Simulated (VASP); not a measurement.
# W2C in VASP: relaxation of the atoms with PBE

Aim: the relaxation of the atoms of W2C with PBE.

All numbers are computed with VASP 6.6.1; they aren't measurements. Logs are shortened: lines on timing, memory, paths and dates and some standing lists are left out, and cuts for length are marked.

### 1 The slab as given

The cell holds a slab with vacuum, 12 atoms: a = 2.997 Å, b = 2.997 Å, c = 30.520 Å, α = 90.00°, β = 90.00°, γ = 120.00°.

The cell was built by a generator and needn't be a form met in nature.

### 2 Relaxation of the atoms, PBE

Input file INCAR:

```
PREC = Accurate
ENCUT = 520
EDIFF = 1E-7
ISMEAR = 1
SIGMA = 0.1
LREAL = False
LASPH = True
NELM = 100
ALGO = Normal
ISIF = 2
LWAVE = False
LCHARG = False
GGA = PE
IBRION = 2
NSW = 40
EDIFFG = -0.005
KPAR = 4
```

Input file KPOINTS:

```
regular mesh
0
Gamma
  17 17 1
```

Input file POSCAR:

```
W2C
1.0
    2.9970000000      0.0000000000      0.0000000000
   -1.4985000000      2.5954781351      0.0000000000
    0.0000000000      0.0000000000     30.5200000000
W C
8 4
Direct
    0.3333333333      0.6666666667      0.2293577982
    0.6666666667      0.3333333333      0.3066841415
    0.3333333333      0.6666666667      0.3840104849
    0.6666666667      0.3333333333      0.4613368283
    0.3333333333      0.6666666667      0.5386631717
    0.6666666667      0.3333333333      0.6159895151
    0.3333333333      0.6666666667      0.6933158585
    0.6666666667      0.3333333333      0.7706422018
    0.0000000000      0.0000000000      0.2680209699
    0.0000000000      0.0000000000      0.4226736566
    0.0000000000      0.0000000000      0.5773263434
    0.0000000000      0.0000000000      0.7319790301
```

Potentials or basis: VASP PAW PBE potentials, release 64 (W_sv, C).

Started as:

```console
$ cat potpaw_PBE.64/W_sv/POTCAR potpaw_PBE.64/C/POTCAR > POTCAR
$ mpirun -np 4 vasp_std > vasp.out
```

OUTCAR:

```text
PREC = Accurate
   ENCUT = 520
   EDIFF = 1E-7
   ISMEAR = 1
   LREAL = False
   LASPH = True
   NELM = 100
   ISIF = 2
   GGA = PE
   IBRION = 2
   NSW = 40
   EDIFFG = -0.005

 ion  position               nearest neighbor table
   1  0.333  0.667  0.229-   9 2.09   9 2.09   9 2.09   2 2.93   2 2.93   2 2.93
   2  0.667  0.333  0.307-   9 2.09   9 2.09   9 2.09   1 2.93   1 2.93   1 2.93   3 2.93   3 2.93
                             3 2.93
   3  0.333  0.667  0.384-  10 2.09  10 2.09  10 2.09   4 2.93   2 2.93   4 2.93   2 2.93   4 2.93
                             2 2.93
   4  0.667  0.333  0.461-  10 2.09  10 2.09  10 2.09   3 2.93   5 2.93   3 2.93   5 2.93   3 2.93
                             5 2.93
   5  0.333  0.667  0.539-  11 2.09  11 2.09  11 2.09   6 2.93   4 2.93   6 2.93   4 2.93   6 2.93
                             4 2.93
   6  0.667  0.333  0.616-  11 2.09  11 2.09  11 2.09   5 2.93   7 2.93   5 2.93   7 2.93   5 2.93
                             7 2.93
   7  0.333  0.667  0.693-  12 2.09  12 2.09  12 2.09   8 2.93   8 2.93   8 2.93   6 2.93   6 2.93
                             6 2.93
   8  0.667  0.333  0.771-  12 2.09  12 2.09  12 2.09   7 2.93   7 2.93   7 2.93
   9  0.000  0.000  0.268-   2 2.09   2 2.09   2 2.09   1 2.09   1 2.09   1 2.09
  10  0.000  0.000  0.423-   3 2.09   4 2.09   3 2.09   4 2.09   3 2.09   4 2.09
  11  0.000  0.000  0.577-   6 2.09   5 2.09   6 2.09   5 2.09   6 2.09   5 2.09
  12  0.000  0.000  0.732-   7 2.09   7 2.09   7 2.09   8 2.09   8 2.09   8 2.09

  LATTYP: Found a hexagonal cell.
 ALAT       =     2.9970000000
 C/A-ratio  =    10.1835168502

  Lattice vectors:

 A1 = (   2.9970000000,   0.0000000000,   0.0000000000)
 A2 = (  -1.4985000000,   2.5954781351,   0.0000000000)
 A3 = (   0.0000000000,   0.0000000000,  30.5200000000)

Analysis of symmetry for initial positions (statically):
=====================================================================
 Subroutine PRICEL returns:
 Original cell was already a primitive cell.

 Routine SETGRP: Setting up the symmetry group for a
 hexagonal supercell.

 Subroutine GETGRP returns: Found 12 space group operations
 (whereof 12 operations were pure point group operations)
 out of a pool of 24 trial point group operations.

The static configuration has the point symmetry D_3d.

Analysis of symmetry for dynamics (positions and initial velocities):
=====================================================================
 Subroutine PRICEL returns:
 Original cell was already a primitive cell.

 Routine SETGRP: Setting up the symmetry group for a
 hexagonal supercell.

 Subroutine GETGRP returns: Found 12 space group operations
 (whereof 12 operations were pure point group operations)
 out of a pool of 24 trial point group operations.

The dynamic configuration has the point symmetry D_3d.

 Subroutine INISYM returns: Found 12 space group operations
 (whereof 12 operations are pure point group operations),
 and found     1 'primitive' translations

----------------------------------------------------------------------------------------

                                     Primitive cell

  volume of cell :     237.4043

  direct lattice vectors                    reciprocal lattice vectors
     2.997000000  0.000000000  0.000000000     0.333667000  0.192642732  0.000000000
    -1.498500000  2.595478135  0.000000000     0.000000000  0.385285465  0.000000000
     0.000000000  0.000000000 30.520000000     0.000000000  0.000000000  0.032765400

  length of vectors
     2.997000000  2.997000000 30.520000000     0.385285465  0.385285465  0.032765400

  position of ions in fractional coordinates (direct lattice)
     0.333333333  0.666666667  0.229357798
     0.666666667  0.333333333  0.306684141
     0.333333333  0.666666667  0.384010485
     0.666666667  0.333333333  0.461336828
     0.333333333  0.666666667  0.538663172
     0.666666667  0.333333333  0.615989515
     0.333333333  0.666666667  0.693315859
     0.666666667  0.333333333  0.770642202
     0.000000000  0.000000000  0.268020970
     0.000000000  0.000000000  0.422673657
     0.000000000  0.000000000  0.577326343
     0.000000000  0.000000000  0.731979030

  ion indices of the primitive-cell ions
   primitive index   ion index
                 1           1
                 2           2
[... 35 lines left out ...]
 Found     33 irreducible k-points:

 Following reciprocal coordinates:
            Coordinates               Weight
  0.000000  0.000000  0.000000      1.000000
  0.058824 -0.000000  0.000000      6.000000
  0.117647  0.000000  0.000000      6.000000
  0.176471  0.000000  0.000000      6.000000
  0.235294  0.000000  0.000000      6.000000
  0.294118 -0.000000  0.000000      6.000000
[... 16 lines left out ...]
  0.411765  0.117647  0.000000     12.000000
  0.176471  0.176471  0.000000      6.000000
 [... further k-points ...]
   k-points           NKPTS =     33   k-points in BZ     NKDIM =     33   number of bands    NBANDS=     76
   number of dos      NEDOS =    301   number of ions     NIONS =     12
   total plane-waves  NPLWV = 138240
   dimension x,y,z NGX =    24 NGY =   24 NGZ =  240
   dimension x,y,z NGXF=    48 NGYF=   48 NGZF=  480
   ions per type =               8   4
   NGX,Y,Z   is equivalent  to a cutoff of  13.31, 13.31, 13.07 a.u.
   NGXF,Y,Z  is equivalent  to a cutoff of  26.63, 26.63, 26.15 a.u.
 SYSTEM =  unknown system
   PREC   = accura    normal or accurate (medium, high low for compatibility)
   ISTART =      0    job   : 0-new  1-cont  2-samecut
   ICHARG =      2    charge: 1-file 2-atom 10-const
   ISPIN  =      1    spin polarized calculation?
   LNONCOLLINEAR =      F non collinear calculations
   LSORBIT =      F    spin-orbit coupling
   LASPH  =      T    aspherical Exc in radial PAW
   ENCUT  =  520.0 eV  38.22 Ry    6.18 a.u.   5.57  5.57 56.75*2*pi/ulx,y,z
   NELM   =    100;   NELMIN=  2; NELMDL= -5     # of ELM steps
   EDIFF  = 0.1E-06   stopping-criterion for ELM
   LREAL  =      F    real-space projection
   EDIFFG = -.5E-02   stopping-criterion for IOM
   NSW    =     40    number of steps for IOM
   IBRION =      2    ionic relax: 0-MD 1-quasi-New 2-CG
   NFREE  =      1    steps in history (QN), initial steepest desc. (CG)
   ISIF   =      2    stress and relaxation
   ISYM   =      2    0-nonsym 1-usesym 2-fastsym
   POTIM  = 0.5000    time-step for ionic-motion
   TEBEG  =    0.0;   TEEND  =   0.0 temperature during run
   PSTRESS=    0.0 pullay stress
   NELECT =     128.0000    total number of electrons
   NUPDOWN=      -1.0000    fix difference up-down
   EMIN   =  10.00;   EMAX   =-10.00  energy-range for DOS
   EFERMI =   0.00;   METHOD = LEGACY
   ISMEAR =     1;   SIGMA  =   0.10  broadening in eV -4-tet -1-fermi 0-gaus
   EFERMI_NEDOS =   21; number of points for ismear=-14 and -15
   IALGO  =     38    algorithm
   IMIX   =      4    mixing-type and parameters
     AMIX     =   0.40;   BMIX     =  1.00
     AMIX_MAG =   1.60;   BMIX_MAG =  1.00
  volume/ion in A,a.u.               =      19.78       133.51
  Fermi-wavevector in a.u.,A,eV,Ry     =   1.332443  2.517952 24.155839  1.775404
  Thomas-Fermi vector in A             =   2.461377
   LORBIT       =      0    0 simple, 1 ext, 2 COOP (PROOUT), +10 PAW based schemes
   GGA     = PE    functional components
   LHFCALC =     F    Hartree Fock is set to
   AEXX    =    0.0000 exact exchange contribution
   IVDW    =     0    specifies the selected vdW correction
   LEPSILON=     F    determine dielectric tensor
   LRPA    =     F    only Hartree local field effects (RPA)
 conjugate gradient relaxation of ions
 non-spin polarized calculation
 Methfessel and Paxton  Order N= 1 SIGMA  =   0.10
  energy-cutoff  :      520.00
  volume of cell :      237.40
 maximum number of plane-waves:      6475
 NGX is ok and might be reduce to    24
   NGX = 11   NGY = 11   NGZ =113

--------------------------------------- Ionic step        1  -------------------------------------------

 number of electron     127.9999988 magnetization

 Free energy of the ion-electron system (eV)
  ---------------------------------------------------
  ext. energy  EPLUGINS =         0.00000000
  ---------------------------------------------------
  free energy    TOTEN  =      -136.70802815 eV

  energy without entropy =     -136.70442883  energy(sigma->0) =     -136.70682838

------------------------ aborting loop because EDIFF is reached ----------------------------------------

  FORCE on cell =-STRESS in cart. coord.  units (eV):
  Direction    XX          YY          ZZ          XY          YZ          ZX
  --------------------------------------------------------------------------------------
  -------------------------------------------------------------------------------------
  Total       11.7305608     11.7305608      4.8087849     -0.0000000     -0.0000000      0.0000000
  in kB       79.1663662     79.1663662     32.4531821     -0.0000000     -0.0000000      0.0000000
  external PRESSURE =      63.5953048 kB  Pullay stress =       0.0000000 kB
[... 119 lines left out ...]
  FREE ENERGIE OF THE ION-ELECTRON SYSTEM (eV)
  ---------------------------------------------------
  free  energy   TOTEN  =      -136.8983803230 eV

  energy  without entropy=     -136.8960674251  energy(sigma->0) =     -136.89760936

[... ionic steps 4 to 19 ...]

--------------------------------------- Ionic step       20  -------------------------------------------

 number of electron     127.9999987 magnetization

------------------------ aborting loop because EDIFF is reached ----------------------------------------
[... 87 lines left out ...]
--------------------------------------- Ionic step       22  -------------------------------------------

 number of electron     127.9999987 magnetization

 Free energy of the ion-electron system (eV)
  ---------------------------------------------------
  ext. energy  EPLUGINS =         0.00000000
  ---------------------------------------------------
  free energy    TOTEN  =      -136.92452570 eV

  energy without entropy =     -136.92387089  energy(sigma->0) =     -136.92430743

 E-fermi :   5.5837     XC(G=0):  -9.1891

 val. band max:        5.5828592211   @ k =   0.1176   0.1176   0.0000
 cond. band min:       5.5976155501   @ k =   0.4706   0.0000   0.0000
 fundamental gap:      0.0147563289
 Fermi energy:         5.5837247839

 k-point     1 :       0.0000    0.0000    0.0000
  band No.  band energies     occupation
      1     -69.1981      2.00000
      2     -69.1976      2.00000
      3     -69.1495      2.00000
      4     -69.1475      2.00000
      5     -69.1175      2.00000
      6     -69.0867      2.00000
[... 1885 lines left out ...]
     75       7.5946      0.00000
     76       7.6045      0.00000

 [... further k-points ...]

------------------------ aborting loop because EDIFF is reached ----------------------------------------

  FORCE on cell =-STRESS in cart. coord.  units (eV):
  Direction    XX          YY          ZZ          XY          YZ          ZX
  --------------------------------------------------------------------------------------
  -------------------------------------------------------------------------------------
  Total        5.8554232      5.8554232      0.0244036      0.0000000     -0.0000000      0.0000000
  in kB       39.5166594     39.5166594      0.1646933      0.0000000     -0.0000000      0.0000000
  external PRESSURE =      26.3993374 kB  Pullay stress =       0.0000000 kB
[... 27 lines left out ...]
  FREE ENERGIE OF THE ION-ELECTRON SYSTEM (eV)
  ---------------------------------------------------
  free  energy   TOTEN  =      -136.9245257007 eV

  energy  without entropy=     -136.9238708856  energy(sigma->0) =     -136.92430743

 reached required accuracy - stopping structural energy minimisation
```

It took 57 min on 4 MPI ranks of Intel Xeon Platinum 8488C (Sapphire Rapids), shared host; peak memory 0.68 GiB.

Results:

* Free energy: -136.9245 eV
* Energy gained by relaxing: 18.0 meV/atom
* Ionic steps: 22
* Largest force after relaxing: 0.005 eV/Å
* Band gap on the k mesh: none (metal or under the smearing width)

Forces on the atoms (eV/Å):
```
W    0.000  0.000 -0.004
W    0.000  0.000  0.000
W    0.000  0.000 -0.005
W    0.000  0.000 -0.004
W    0.000  0.000  0.004
W    0.000  0.000  0.005
W    0.000  0.000  0.000
W    0.000  0.000  0.004
C    0.000  0.000 -0.002
C    0.000  0.000  0.001
C    0.000  0.000 -0.001
C    0.000  0.000  0.002
```

Step by step:
| step | energy change (eV) | largest force (eV/Å) | pressure (GPa) |
| --- | --- | --- | --- |
| 1 | 0.0000 | 1.4962 | 6.36 |
| 2 | -0.1568 | 0.6496 | 3.88 |
| 3 | -0.1904 | 0.2120 | 4.41 |
| 4 | -0.1903 | 0.2268 | 4.38 |
| 5 | -0.1963 | 0.1269 | 4.17 |
| 6 | -0.1972 | 0.1694 | 4.06 |
| 7 | -0.2016 | 0.1035 | 4.08 |
| 8 | -0.2029 | 0.1586 | 4.11 |
| 9 | -0.2065 | 0.1028 | 3.98 |
| 10 | -0.2086 | 0.2021 | 3.78 |
| 11 | -0.2117 | 0.1240 | 3.46 |
| 12 | -0.2134 | 0.1443 | 3.03 |
| 13 | -0.2159 | 0.0578 | 2.84 |
| 14 | -0.2161 | 0.0495 | 2.76 |
| 15 | -0.2161 | 0.0471 | 2.76 |
| 16 | -0.2164 | 0.0255 | 2.68 |
| 17 | -0.2164 | 0.0221 | 2.68 |
| 18 | -0.2165 | 0.0100 | 2.65 |
| 19 | -0.2165 | 0.0097 | 2.65 |
| 20 | -0.2165 | 0.0061 | 2.65 |
| 21 | -0.2165 | 0.0059 | 2.64 |
| 22 | -0.2165 | 0.0048 | 2.64 |

Final structure:
```
CELL_PARAMETERS angstrom
2.99700 0.00000 0.00000
-1.49850 2.59548 0.00000
0.00000 0.00000 30.52000
ATOMIC_POSITIONS crystal
W 0.33333 0.66667 0.22677
W 0.66667 0.33333 0.30639
W 0.33333 0.66667 0.38062
W 0.66667 0.33333 0.46136
W 0.33333 0.66667 0.53864
W 0.66667 0.33333 0.61938
W 0.33333 0.66667 0.69361
W 0.66667 0.33333 0.77323
C 0.00000 0.00000 0.26513
C 0.00000 0.00000 0.42131
C 0.00000 0.00000 0.57869
C 0.00000 0.00000 0.73487
```

Levels at points of the mesh, in eV from the Fermi level:
| k point | band 60 | band 61 | band 62 | band 63 | band 64 | band 65 | band 66 | band 67 |
| --- | --- | --- | --- | --- | --- | --- | --- | --- |
| (0.00, 0.00, 0.00) | -1.51 | -1.51 | -1.35 | -1.35 | -1.25 | -1.25 | -0.63 | -0.63 |

Spin-orbit coupling is left out, which matters for the levels of W.
